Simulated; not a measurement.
**Rocksalt alloy of MgO and CdO (16 of 64 Mg sites exchanged), 128 atoms**

PAW, plane waves. PBEsol relaxation of volume and atoms (shape held) at the single k point (½, ½, ½); single points on the relaxed atoms at the Γ point alone, onto which points of the small cell's zone fold. Arrangement: quasirandom. No spin–orbit coupling unless named.

Relaxed structure:

```yaml
crystal:
  lattice:
    - [0.00000, 8.71841, 8.71841]
    - [8.71841, 0.00000, 8.71841]
    - [8.71841, 8.71841, 0.00000]
  atoms:
    - { symbol: O, position: [0.35810, 0.12843, 0.12544] }
    - { symbol: O, position: [0.88271, 0.13386, 0.11652] }
    - { symbol: O, position: [0.12167, 0.37364, 0.37734] }
    - { symbol: O, position: [0.37305, 0.60963, 0.14099] }
    - { symbol: O, position: [0.36472, 0.13359, 0.63315] }
    - { symbol: O, position: [0.62752, 0.37404, 0.37600] }
    - { symbol: O, position: [0.88975, 0.62328, 0.12298] }
    - { symbol: O, position: [0.87811, 0.12485, 0.62377] }
    - { symbol: O, position: [0.12394, 0.89110, 0.37634] }
    - { symbol: O, position: [0.12376, 0.37448, 0.87568] }
    - { symbol: O, position: [0.36713, 0.62890, 0.62070] }
    - { symbol: O, position: [0.62376, 0.85947, 0.37494] }
    - { symbol: O, position: [0.65068, 0.36576, 0.86596] }
    - { symbol: O, position: [0.88069, 0.60821, 0.63613] }
    - { symbol: O, position: [0.11145, 0.87532, 0.87199] }
    - { symbol: O, position: [0.62608, 0.88885, 0.86366] }
    - { symbol: O, position: [0.12114, 0.37565, 0.12536] }
    - { symbol: O, position: [0.36782, 0.14705, 0.37019] }
    - { symbol: O, position: [0.63292, 0.36889, 0.13160] }
    - { symbol: O, position: [0.87466, 0.12814, 0.37449] }
    - { symbol: O, position: [0.11196, 0.89079, 0.12267] }
    - { symbol: O, position: [0.12618, 0.37484, 0.62571] }
    - { symbol: O, position: [0.37957, 0.61495, 0.38384] }
    - { symbol: O, position: [0.62672, 0.87510, 0.12322] }
    - { symbol: O, position: [0.37494, 0.12737, 0.87368] }
    - { symbol: O, position: [0.63221, 0.36595, 0.61835] }
    - { symbol: O, position: [0.88031, 0.61758, 0.36840] }
    - { symbol: O, position: [0.87804, 0.12347, 0.87477] }
    - { symbol: O, position: [0.11802, 0.86890, 0.63066] }
    - { symbol: O, position: [0.36593, 0.62862, 0.87163] }
    - { symbol: O, position: [0.62846, 0.87812, 0.63486] }
    - { symbol: O, position: [0.88295, 0.61754, 0.86857] }
    - { symbol: O, position: [0.11868, 0.13291, 0.36879] }
    - { symbol: O, position: [0.35885, 0.37675, 0.13491] }
    - { symbol: O, position: [0.63413, 0.12958, 0.36949] }
    - { symbol: O, position: [0.88373, 0.37041, 0.11635] }
    - { symbol: O, position: [0.12049, 0.61282, 0.37489] }
    - { symbol: O, position: [0.37424, 0.88997, 0.12412] }
    - { symbol: O, position: [0.11919, 0.13298, 0.88054] }
    - { symbol: O, position: [0.36871, 0.38080, 0.63453] }
    - { symbol: O, position: [0.62010, 0.62709, 0.38326] }
    - { symbol: O, position: [0.88172, 0.86700, 0.11756] }
    - { symbol: O, position: [0.63175, 0.11983, 0.86905] }
    - { symbol: O, position: [0.87585, 0.37551, 0.62323] }
    - { symbol: O, position: [0.12286, 0.62389, 0.87588] }
    - { symbol: O, position: [0.38363, 0.85140, 0.63108] }
    - { symbol: O, position: [0.64030, 0.62396, 0.86044] }
    - { symbol: O, position: [0.87087, 0.88003, 0.63198] }
    - { symbol: O, position: [0.12365, 0.12749, 0.12394] }
    - { symbol: O, position: [0.63168, 0.13595, 0.11581] }
    - { symbol: O, position: [0.11962, 0.61776, 0.13069] }
    - { symbol: O, position: [0.11045, 0.13979, 0.62406] }
    - { symbol: O, position: [0.36694, 0.38154, 0.37123] }
    - { symbol: O, position: [0.61694, 0.61653, 0.13358] }
    - { symbol: O, position: [0.63322, 0.12064, 0.62993] }
    - { symbol: O, position: [0.88228, 0.36733, 0.38207] }
    - { symbol: O, position: [0.13169, 0.61761, 0.63089] }
    - { symbol: O, position: [0.37258, 0.86124, 0.37600] }
    - { symbol: O, position: [0.35841, 0.37509, 0.87712] }
    - { symbol: O, position: [0.62860, 0.62044, 0.62627] }
    - { symbol: O, position: [0.88555, 0.88276, 0.36799] }
    - { symbol: O, position: [0.87805, 0.37306, 0.87457] }
    - { symbol: O, position: [0.38145, 0.88323, 0.86796] }
    - { symbol: O, position: [0.88043, 0.88185, 0.86757] }
    - { symbol: Mg, position: [0.99763, 0.00489, 0.99759] }
    - { symbol: Mg, position: [0.49991, 0.00286, 0.99633] }
    - { symbol: Mg, position: [0.00375, 0.49722, 0.99824] }
    - { symbol: Mg, position: [0.99825, 0.00344, 0.50131] }
    - { symbol: Mg, position: [0.24185, 0.25451, 0.25055] }
    - { symbol: Mg, position: [0.75519, 0.25011, 0.24761] }
    - { symbol: Mg, position: [0.00019, 0.49486, 0.50111] }
    - { symbol: Mg, position: [0.24672, 0.25300, 0.75367] }
    - { symbol: Mg, position: [0.49941, 0.49885, 0.50242] }
    - { symbol: Mg, position: [0.75319, 0.74601, 0.24873] }
    - { symbol: Mg, position: [0.75685, 0.24677, 0.74647] }
    - { symbol: Mg, position: [0.24601, 0.74657, 0.74992] }
    - { symbol: Mg, position: [0.75373, 0.75037, 0.74952] }
    - { symbol: Mg, position: [0.99974, 0.00860, 0.24631] }
    - { symbol: Mg, position: [0.24413, 0.25088, 0.00066] }
    - { symbol: Mg, position: [0.75834, 0.24921, 0.99739] }
    - { symbol: Mg, position: [0.00241, 0.49569, 0.25172] }
    - { symbol: Mg, position: [0.99681, 0.00214, 0.74864] }
    - { symbol: Mg, position: [0.24427, 0.25738, 0.49998] }
    - { symbol: Mg, position: [0.49916, 0.49529, 0.25575] }
    - { symbol: Mg, position: [0.50165, 0.00422, 0.75030] }
    - { symbol: Mg, position: [0.75366, 0.24744, 0.49991] }
    - { symbol: Mg, position: [0.00343, 0.49438, 0.75151] }
    - { symbol: Mg, position: [0.24894, 0.74782, 0.50274] }
    - { symbol: Mg, position: [0.00164, 0.25163, 0.99801] }
    - { symbol: Mg, position: [0.24610, 0.00436, 0.24925] }
    - { symbol: Mg, position: [0.00107, 0.74875, 0.99744] }
    - { symbol: Mg, position: [0.99895, 0.25198, 0.49954] }
    - { symbol: Mg, position: [0.24489, 0.49667, 0.25345] }
    - { symbol: Mg, position: [0.75301, 0.00120, 0.74881] }
    - { symbol: Mg, position: [0.24693, 0.50049, 0.75163] }
    - { symbol: Mg, position: [0.49900, 0.74326, 0.50199] }
    - { symbol: Mg, position: [0.75712, 0.49562, 0.74750] }
    - { symbol: Mg, position: [0.24779, 0.00775, 0.99883] }
    - { symbol: Mg, position: [0.75479, 0.99957, 0.99478] }
    - { symbol: Mg, position: [0.00080, 0.25062, 0.24813] }
    - { symbol: Mg, position: [0.24258, 0.50019, 0.00330] }
    - { symbol: Mg, position: [0.49973, 0.25556, 0.24909] }
    - { symbol: Mg, position: [0.75528, 0.49456, 0.99766] }
    - { symbol: Mg, position: [0.75248, 0.00331, 0.50183] }
    - { symbol: Mg, position: [0.00083, 0.74565, 0.24774] }
    - { symbol: Mg, position: [0.99821, 0.25266, 0.75130] }
    - { symbol: Mg, position: [0.25039, 0.49711, 0.50275] }
    - { symbol: Mg, position: [0.49878, 0.74801, 0.25317] }
    - { symbol: Mg, position: [0.50046, 0.24771, 0.74903] }
    - { symbol: Mg, position: [0.75273, 0.49756, 0.50022] }
    - { symbol: Mg, position: [0.00012, 0.74949, 0.75129] }
    - { symbol: Mg, position: [0.50548, 0.74648, 0.74836] }
    - { symbol: Cd, position: [0.50406, 0.49572, 0.99825] }
    - { symbol: Cd, position: [0.50060, 0.99927, 0.50120] }
    - { symbol: Cd, position: [0.24665, 0.75270, 0.25399] }
    - { symbol: Cd, position: [0.49409, 0.00484, 0.24885] }
    - { symbol: Cd, position: [0.24591, 0.75206, 0.00260] }
    - { symbol: Cd, position: [0.75339, 0.74810, 0.99634] }
    - { symbol: Cd, position: [0.50044, 0.49440, 0.74904] }
    - { symbol: Cd, position: [0.75640, 0.74794, 0.49999] }
    - { symbol: Cd, position: [0.49719, 0.25269, 0.99682] }
    - { symbol: Cd, position: [0.75478, 0.99817, 0.24523] }
    - { symbol: Cd, position: [0.50059, 0.75044, 0.99955] }
    - { symbol: Cd, position: [0.24392, 0.00028, 0.75052] }
    - { symbol: Cd, position: [0.49782, 0.25267, 0.50305] }
    - { symbol: Cd, position: [0.75599, 0.49850, 0.25040] }
    - { symbol: Cd, position: [0.00381, 0.74709, 0.50325] }
    - { symbol: Cd, position: [0.24850, 0.99941, 0.49981] }
```

(1) What are the mean bond lengths by pair (pairs within 1.2 times the sum of covalent radii, less contacts 15 % beyond the pair's median; cation–cation pairs of compounds aside; long ionic contacts are cut short by that bound)?

(2) What gap lies between the top filled and the lowest empty level in the single points?

## Answers

(1) Cd–O 2.277 ± 0.041 Å (standard deviation, 96 bonds); Mg–O 2.150 ± 0.048 Å (standard deviation, 288 bonds).

(2) HSE06 3.50 eV (42 s on NVIDIA GB200); r²SCAN 2.59 eV (5 s on NVIDIA GB200).
